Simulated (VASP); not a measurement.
# BN: GW0 in imaginary time, energies updated in G on PBE

BN, F-43m (no. 216), 2 atoms in the cell. PBE, GW; PAW potentials N_GW, B_GW (PBE set).

GW scheme: evGW0 low-scaling; Iterations: 4; Orbital cutoff (eV): 500; Response cutoff (eV): 200; Empty bands, in units of the plane waves under the response cutoff: 0.8; Frequency points: 12.

## Input

INCAR.step1:
```
  PREC = Accurate
  ENCUT = 500
  ISMEAR = 0
  SIGMA = 0.05
  LASPH = True
  LREAL = False
  GGA = PE
  ALGO = Normal
  EDIFF = 1E-8
  NELM = 150
  LWAVE = True
  LCHARG = False
```

INCAR.step2, as INCAR.step1 but for:
```
- ALGO = Normal
- NELM = 150
+ ALGO = Exact
+ NELM = 1
+ ISTART = 1
+ NBANDS = 64
+ LOPTICS = True
```

INCAR.step3:
```
  PREC = Accurate
  ENCUT = 500
  ISMEAR = 0
  SIGMA = 0.05
  LASPH = True
  LREAL = False
  GGA = PE
  ALGO = EVGW0R
  NBANDS = 64
  NBANDSGW = 8
  ENCUTGW = 200
  NOMEGA = 12
  PRECFOCK = Fast
  ISTART = 1
  LWAVE = False
  LCHARG = False
  NELMGW = 4
  MAXMEM = 1800
  LFOCKSTD = True
```

KPOINTS:
```
Automatic mesh
0
Gamma
  4 4 4
  0 0 0
```

POSCAR:
```
BN
1.0
    0.0000000000      1.8130010000      1.8130010000
    1.8130010000      0.0000000000      1.8130010000
    1.8130010000      1.8130010000      0.0000000000
N B
1 1
Direct
    0.2500000000      0.2500000000      0.2500000000
    0.0000000000      0.0000000000      0.0000000000
```

Commands (each step's output is kept before the next begins):
```
cat potpaw_PBE.64/N_GW/POTCAR potpaw_PBE.64/B_GW/POTCAR > POTCAR
cp INCAR.step1 INCAR
mpirun -np 4 vasp_std > vasp.out
cp INCAR.step2 INCAR
mpirun -np 4 vasp_std > vasp.out
cp INCAR.step3 INCAR
mpirun -np 4 vasp_std > vasp.out
```

## Result

- Quasiparticle gap on the mesh (eV): 6.17
- Gap of the starting point on the mesh (eV): 4.43
- Quasiparticle gap at the zone centre (eV): 11.19
- Starting gap at the zone centre (eV): 8.75
- Correction of the gap between the band edges on the mesh (eV): 1.74
- Shift of the valence top (eV): -1.03
- Shift of the conduction bottom (eV): 0.71
- Z of the valence top at the zone centre: 0.82

Levels near the gap:

| k point | band | start (eV) | quasiparticle (eV) |
|---|---|---|---|
| 0 0 0 | 1 | -12.76 | -14.94 |
| 0 0 0 | 2 | 7.38 | 6.35 |
| 0 0 0 | 3 | 7.38 | 6.35 |
| 0 0 0 | 4 | 7.38 | 6.35 |
| 0 0 0 | 5 | 16.13 | 17.54 |
| 0 0 0 | 6 | 16.13 | 17.54 |
| 0 0 0 | 7 | 16.13 | 17.54 |
| 0 0 0 | 8 | 17.57 | 18.79 |
| 0.5 0.5 0 | 1 | -7.23 | -9.27 |
| 0.5 0.5 0 | 2 | -1.49 | -3.54 |
| 0.5 0.5 0 | 3 | 2.51 | 0.97 |
| 0.5 0.5 0 | 4 | 2.51 | 0.97 |
| 0.5 0.5 0 | 5 | 11.81 | 12.52 |
| 0.5 0.5 0 | 6 | 16.53 | 17.40 |
| 0.5 0.5 0 | 7 | 25.16 | 27.22 |
| 0.5 0.5 0 | 8 | 25.16 | 27.22 |

Gap by iteration:

| iteration | gap (eV) |
|---|---|
| 1 | 5.94 |
| 2 | 6.14 |
| 3 | 6.17 |
| 4 | 6.17 |

VASP 6.6.1 took 128 s on 4 cores (Intel Xeon 6975P-C (Granite Rapids)), a shared host.
